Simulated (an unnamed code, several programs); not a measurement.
An ordered 8-atom cell of Lu3AlN4 on the rocksalt lattice (R-3m), relaxed with PBE in the unnamed code (plane waves, PAW): the symmetry is R-3m (No. 166, trigonal); a = 3.274 Å, c = 31.737 Å in the conventional setting, 12.27 Å³ an atom. Around Al lie 6 N at 2.20 Å; around Lu lie 6 N at 2.34–2.35 Å; around Lu lie 6 N at 2.35 Å; around N lie 3 Al at 2.20 Å and 3 Lu at 2.34 Å; around N lie 6 Lu at 2.35 Å. The cell was then scaled with its shape and fractional coordinates held, which makes it stiffer than a relaxed compression. Computed, not measured; no magnetism was allowed, and whether the structure is a known phase isn't checked.

```tsv
V (Å³/atom)	E (meV/atom)
11.537	28.27
11.905	6.75
12.274	0.00
13.010	22.83
```

(1) Pass a cubic E = c₀ + c₁u + c₂u² + c₃u³, with u = V − 12.181 Å³, through these points.

(2) Where is the minimum, and what bulk modulus follows?

(3) Predict the energy and the pressure at the withheld volume, 12.642 Å³.

Answers

(1) c₀ = 0.41, c₁ = -8.934, c₂ = 48.968, c₃ = -6.7209 (meV and Å³).

(2) dE/du = 0 at u = +0.093, so V₀ = 12.27 Å³. B = V₀ d²E/dV² = 12.27 × (2c₂ + 6c₃u) = 12.27 × 94.185 = 1156 meV/Å³, and 1 meV/Å³ is 0.16022 GPa: 185 GPa. A third-order Birch-Murnaghan fit to all five points gives 12.28 Å³ and 184 GPa.

(3) With u = +0.461: E ≈ 6.04 meV and P = −dE/dV ≈ -5.12 GPa. The run gives 5.98 meV and, from its stress, -5.09 GPa.

Cost: 5 of the runs behind this (PBE single point; inputs of 8 atoms) took 17 to 19 s of wall time each (median 18 s), on 2 threads of Arm Neoverse V2. Launch command: `dft run input.yaml --threads 2 --pin off --max-ram 3686MiB --backend cpu --events-out ev --progress --plain --runs-dir out`. The hosts were shared, and the unnamed code was a development build.
